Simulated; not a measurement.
# Structure relaxation of BaZrSe₃

Method: DFT PBE, scalar-relativistic, plane waves, PAW. Cutoff 420 eV, Γ-centred k mesh, Gaussian smearing, no spin polarisation in the final step.

The start puts BaZrSe₃ on the cubic perovskite structure type (Pm-3m, No. 221), with Zr in place of Sr, Ba in place of Ti, Se in place of O, at a guessed volume.

```
Ba Zr Se
1.0
     5.15369    0.00000    0.00000
     0.00000    5.15369    0.00000
     0.00000    0.00000    5.15369
Ba Zr Se
1 1 3
Direct
  0.50000 0.50000 0.50000
  0.00000 0.00000 0.00000
  0.00000 0.50000 0.50000
  0.50000 0.00000 0.50000
  0.50000 0.50000 0.00000
```

Cell and atoms relax at zero pressure; the relaxation can't lower the symmetry of the start. After a coarse first stage the cell is made exact in the group found at 0.06 Å.

Formation energies are uncorrected and refer to the elements' standard structures at the same level.

**Question.** Which crystal results?

**Answer.** It keeps Pm-3m (No. 221). The result still has the cubic perovskite structure. Conventional cell: a = 5.724 Å. Ba is coordinated by 6 Se at 2.86 Å; Zr is coordinated by 12 Se at 4.05 Å; Se is coordinated by 2 Ba at 2.86 Å.

```
Ba Zr Se
1.0
     5.72403    0.00000    0.00000
     0.00000    5.72403    0.00000
     0.00000    0.00000    5.72403
Ba Zr Se
1 1 3
Direct
  0.50000 0.50000 0.50000
  0.00000 0.00000 0.00000
  0.00000 0.50000 0.50000
  0.50000 0.00000 0.50000
  0.50000 0.50000 0.00000
```

**Question.** What are its volume, energy, density and gap?

**Answer.** The volume per atom is 37.51 Å³. The density is 4.12 g/cm³. The energy over the elements is 0.54 eV/atom and the gap on the 8×8×8 mesh is 0 eV (a metal).

The final run used a 8×8×8 mesh on its 5-atom cell and 0.10 eV smearing. For metals, differences of a few meV/atom aren't resolved. Symmetry constrained the relaxation, so the result can be a saddle point.

Cost: 3 runs of about 2.1 core-minutes in all, on Arm Neoverse V1 (shared hosts).